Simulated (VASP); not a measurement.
# In2Se (Fm-3m) in VASP: further runs

The runs below take In2Se through single point, relaxation of cell and atoms, with PBE.

Everything below comes from runs of VASP 6.6.1. Logs are shortened: lines on timing, memory, paths and dates and some standing lists are left out, and cuts for length are marked.

## (1) The structure

It takes space group Fm-3m (No. 225, cubic). The conventional cell has a = 7.361 Å, b = 7.361 Å, c = 7.361 Å, α = 90.00°, β = 90.00°, γ = 90.00°. Se (site symmetry m-3m) has 8 In at 3.19 Å as nearest neighbours. In (site symmetry -43m) is surrounded by 4 Se at 3.19 Å.

The cell was built by a generator and needn't be a form met in nature.

## (2) Single point, PBE

The input, INCAR:

```
SYSTEM = In2Se
PREC = Accurate
ENCUT = 520
EDIFF = 1E-6
ISMEAR = 0
SIGMA = 0.0242
LREAL = .False.
LASPH = .True.
NELM = 60
ALGO = Normal
ISIF = 2
LWAVE = .False.
LCHARG = .False.
GGA = PE
NBANDS = 23
```

The input, KPOINTS:

```
regular mesh
0
Gamma
  5 5 5
  0 0 0
```

The input, POSCAR:

```
In2Se
1.0
    0.0000000000      3.6805379039      3.6805379039
    3.6805379039      0.0000000000      3.6805379039
    3.6805379039      3.6805379039      0.0000000000
Se In
1 2
Direct
    0.0000000000      0.0000000000      0.0000000000
    0.2500000000      0.2500000000      0.2500000000
    0.7500000000      0.7500000000      0.7500000000
```

Potentials or basis: VASP PAW PBE potentials, release 64 (Se, In_d).

Started as:

```bash
$ cat potpaw_PBE.64/Se/POTCAR potpaw_PBE.64/In_d/POTCAR > POTCAR
$ mpirun -np 1 vasp_std > vasp.out
```

OUTCAR:

```text
SYSTEM = In2Se
   PREC = Accurate
   ENCUT = 520
   EDIFF = 1E-6
   ISMEAR = 0
   LREAL = .False.
   LASPH = .True.
   NELM = 60
   ISIF = 2
   GGA = PE

 ion  position               nearest neighbor table
   1  0.000  0.000  0.000-   2 3.19   3 3.19   3 3.19   3 3.19   3 3.19   2 3.19   2 3.19   2 3.19

   2  0.250  0.250  0.250-   1 3.19   1 3.19   1 3.19   1 3.19   3 3.68   3 3.68   3 3.68   3 3.68
                             3 3.68   3 3.68
   3  0.750  0.750  0.750-   1 3.19   1 3.19   1 3.19   1 3.19   2 3.68   2 3.68   2 3.68   2 3.68
                             2 3.68   2 3.68

  LATTYP: Found a face centered cubic cell.
 ALAT       =     7.3610758078

  Lattice vectors:

 A1 = (   0.0000000000,   3.6805379039,   3.6805379039)
 A2 = (   3.6805379039,   0.0000000000,   3.6805379039)
 A3 = (   3.6805379039,   3.6805379039,   0.0000000000)

Analysis of symmetry for initial positions (statically):
=====================================================================
 Subroutine PRICEL returns:
 Original cell was already a primitive cell.

 Routine SETGRP: Setting up the symmetry group for a
 face centered cubic supercell.

 Subroutine GETGRP returns: Found 48 space group operations
 (whereof 48 operations were pure point group operations)
 out of a pool of 48 trial point group operations.

The static configuration has the point symmetry O_h .

Analysis of symmetry for dynamics (positions and initial velocities):
=====================================================================
 Subroutine PRICEL returns:
 Original cell was already a primitive cell.

 Routine SETGRP: Setting up the symmetry group for a
 face centered cubic supercell.

 Subroutine GETGRP returns: Found 48 space group operations
 (whereof 48 operations were pure point group operations)
 out of a pool of 48 trial point group operations.

The dynamic configuration has the point symmetry O_h .

 Subroutine INISYM returns: Found 48 space group operations
 (whereof 48 operations are pure point group operations),
 and found     1 'primitive' translations

----------------------------------------------------------------------------------------

                                     Primitive cell

  volume of cell :      99.7158

  direct lattice vectors                    reciprocal lattice vectors
     0.000000000  3.680537904  3.680537904    -0.135849708  0.135849708  0.135849708
[... 72 lines left out ...]
   NELM   =     60;   NELMIN=  2; NELMDL= -5     # of ELM steps
   EDIFF  = 0.1E-05   stopping-criterion for ELM
   LREAL  =      F    real-space projection
   EDIFFG = 0.1E-04   stopping-criterion for IOM
   NSW    =      0    number of steps for IOM
   IBRION =     -1    ionic relax: 0-MD 1-quasi-New 2-CG
   NFREE  =      0    steps in history (QN), initial steepest desc. (CG)
   ISIF   =      2    stress and relaxation
   ISYM   =      2    0-nonsym 1-usesym 2-fastsym
   POTIM  = 0.5000    time-step for ionic-motion
   TEBEG  =    0.0;   TEEND  =   0.0 temperature during run
   PSTRESS=    0.0 pullay stress
   NELECT =      32.0000    total number of electrons
   NUPDOWN=      -1.0000    fix difference up-down
   EMIN   =  10.00;   EMAX   =-10.00  energy-range for DOS
   EFERMI =   0.00;   METHOD = LEGACY
   ISMEAR =     0;   SIGMA  =   0.02  broadening in eV -4-tet -1-fermi 0-gaus
   EFERMI_NEDOS =   21; number of points for ismear=-14 and -15
   IALGO  =     38    algorithm
   IMIX   =      4    mixing-type and parameters
     AMIX     =   0.40;   BMIX     =  1.00
     AMIX_MAG =   1.60;   BMIX_MAG =  1.00
  volume/ion in A,a.u.               =      33.24       224.31
  Fermi-wavevector in a.u.,A,eV,Ry     =   1.120823  2.118048 17.092227  1.256243
  Thomas-Fermi vector in A             =   2.257472
   LORBIT       =      0    0 simple, 1 ext, 2 COOP (PROOUT), +10 PAW based schemes
   GGA     = PE    functional components
   LHFCALC =     F    Hartree Fock is set to
   AEXX    =    0.0000 exact exchange contribution
   IVDW    =     0    specifies the selected vdW correction
   LEPSILON=     F    determine dielectric tensor
   LRPA    =     F    only Hartree local field effects (RPA)
 non-spin polarized calculation
 Gauss-broadening in eV      SIGMA  =   0.02
  energy-cutoff  :      520.00
  volume of cell :       99.72
 maximum number of plane-waves:      2733
   NGX = 19   NGY = 19   NGZ = 19

 number of electron      32.0000015 magnetization

 Free energy of the ion-electron system (eV)
  ---------------------------------------------------
  ext. energy  EPLUGINS =         0.00000000
  ---------------------------------------------------
  free energy    TOTEN  =        -9.00496615 eV

  energy without entropy =       -9.00496615  energy(sigma->0) =       -9.00496615

 E-fermi :   4.2595     XC(G=0):  -8.6413

 val. band max:        4.1514038161   @ k =   0.4000   0.0000   0.0000
 cond. band min:       4.4294372662   @ k =  -0.4000   0.4000   0.0000
 fundamental gap:      0.2780334502
 Fermi energy:         4.2594926508

 k-point     1 :       0.0000    0.0000    0.0000
  band No.  band energies     occupation
      1     -10.3915      2.00000
      2     -10.3915      2.00000
      3     -10.3423      2.00000
      4     -10.3423      2.00000
      5     -10.3423      2.00000
      6     -10.2387      2.00000
[... 249 lines left out ...]
     22       9.9920      0.00000
     23      11.2326      0.00000

------------------------ aborting loop because EDIFF is reached ----------------------------------------

  FORCE on cell =-STRESS in cart. coord.  units (eV):
  Direction    XX          YY          ZZ          XY          YZ          ZX
  --------------------------------------------------------------------------------------
  -------------------------------------------------------------------------------------
  Total       -0.0154805     -0.0154805     -0.0154805     -0.0000000     -0.0000000      0.0000000
  in kB       -0.2487319     -0.2487319     -0.2487319     -0.0000000     -0.0000000      0.0000000
  external PRESSURE =      -0.2487319 kB  Pullay stress =       0.0000000 kB

 VOLUME and BASIS-vectors are now :
 -----------------------------------------------------------------------------
  energy-cutoff  :      520.00
  volume of cell :       99.72
      direct lattice vectors                 reciprocal lattice vectors
     0.000000000  3.680537904  3.680537904    -0.135849708  0.135849708  0.135849708
     3.680537904  0.000000000  3.680537904     0.135849708 -0.135849708  0.135849708
     3.680537904  3.680537904  0.000000000     0.135849708  0.135849708 -0.135849708

 POSITION                                       TOTAL-FORCE (eV/Angst)
 -----------------------------------------------------------------------------------
      0.00000      0.00000      0.00000        -0.000000     -0.000000     -0.000000
      1.84027      1.84027      1.84027        -0.000000     -0.000000     -0.000000
      5.52081      5.52081      5.52081         0.000000      0.000000      0.000000
 -----------------------------------------------------------------------------------
    total drift:                                0.000000     -0.000000      0.000000

  FREE ENERGIE OF THE ION-ELECTRON SYSTEM (eV)
  ---------------------------------------------------
  free  energy   TOTEN  =        -9.0049661461 eV

  energy  without entropy=       -9.0049661461  energy(sigma->0) =       -9.00496615
```

Wall time 30 s (1 thread of Intel Xeon Platinum 8259CL at 2.50GHz (Skylake/Cascade Lake), shared host); peak memory 0.24 GiB.

Results:

```
Free energy            : -9.0050 eV
Pressure               : 0.0 GPa
Band gap on the k mesh : 0.28 eV, indirect (least direct gap 0.40 eV)
```

Levels at points of the mesh, in eV from the valence-band top:
| k point | band 13 | band 14 | band 15 | band 16 | band 17 | band 18 | band 19 | band 20 |
| --- | --- | --- | --- | --- | --- | --- | --- | --- |
| (0.00, 0.00, 0.00) | -2.43 | -2.43 | -2.43 | -1.59 | 0.63 | 0.63 | 0.63 | 4.69 |

Caveat: spin-orbit coupling is left out, which moves the levels of the heavy elements; an odd mesh through Γ misses points on the zone boundary, where band edges often lie.

## (3) Relaxation of cell and atoms, PBE

This run uses another cell than the first one, of 28.46 Å³/atom, 0.856 times its volume.

The input, INCAR:

```
SYSTEM = In2Se
PREC = Accurate
ENCUT = 600
EDIFF = 1E-6
ISMEAR = 0
SIGMA = 0.0242
LREAL = .FALSE.
LASPH = .TRUE.
NELM = 100
ALGO = Normal
ISIF = 3
LWAVE = .FALSE.
LCHARG = .FALSE.
GGA = PE
IBRION = 2
NSW = 60
EDIFFG = -0.01
```

The input, KPOINTS:

```
regular mesh
0
G
  5 5 5
  0 0 0
```

The input, POSCAR:

```
In2Se
1.0
    0.0000000000      3.4948010000      3.4948010000
    3.4948010000      0.0000000000      3.4948010000
    3.4948010000      3.4948010000      0.0000000000
Se In
1 2
Direct
    0.0000000000      0.0000000000      0.0000000000
    0.2500000000      0.2500000000      0.2500000000
    0.7500000000      0.7500000000      0.7500000000
```

Potentials or basis: VASP PAW PBE potentials, release 64 (Se, In_d).

Started as:

```bash
$ cat potpaw_PBE.64/Se/POTCAR potpaw_PBE.64/In_d/POTCAR > POTCAR
$ mpirun -np 1 vasp_std > vasp.out
```

It took 86 s on 1 thread of Intel Xeon Platinum 8259CL at 2.50GHz (Skylake/Cascade Lake), shared host; peak memory 0.25 GiB.

It converged, with:

| Quantity | Value |
| --- | --- |
| Free energy | -9.0026 eV |
| Relaxed volume | 33.24 Å³/atom |
| Relaxed cell | a = 5.205 Å, b = 5.205 Å, c = 5.205 Å, α = 60.00°, β = 60.00°, γ = 60.00° |
| Space group after relaxing (to 0.05 Å) | Fm-3m (No. 225) |
| Energy gained by relaxing | 70.2 meV/atom |
| Ionic steps | 5 |
| Pressure after relaxing | 0.0 GPa |
| Band gap on the k mesh | 0.28 eV, indirect (least direct gap 0.40 eV) |

The path:
```
step  energy change (eV)  largest force (eV/Å)  pressure (GPa)  volume (Å³)
   1              0.0000                0.0000            5.12        85.37
   2             -0.2055                0.0000            0.68        97.12
   3             -0.2107                0.0000            0.12        99.37
   4             -0.2106                0.0000           -0.05        99.88
   5             -0.2107                0.0000           -0.03        99.72
```

Final structure:
```xyz
3
Lattice="0.0000 3.6805 3.6805 3.6805 0.0000 3.6805 3.6805 3.6805 0.0000" Properties=species:S:1:pos:R:3 pbc="T T T"
Se    0.0000    0.0000    0.0000
In    1.8403    1.8403    1.8403
In    5.5208    5.5208    5.5208
```

Levels at points of the mesh, in eV from the valence-band top:
| k point | band 12 | band 13 | band 14 | band 15 | band 16 | band 17 | band 18 | band 19 | band 20 |
| --- | --- | --- | --- | --- | --- | --- | --- | --- | --- |
| (0.00, 0.00, 0.00) | -5.21 | -2.43 | -2.43 | -2.43 | -1.59 | 0.63 | 0.63 | 0.63 | 4.69 |

Caveat: the volume moved by over 15 % at a fixed basis, so the end points are rough; spin-orbit coupling is left out, which moves the levels of the heavy elements; an odd mesh through Γ misses points on the zone boundary, where band edges often lie.

(Part 1 of 2 ends here.)
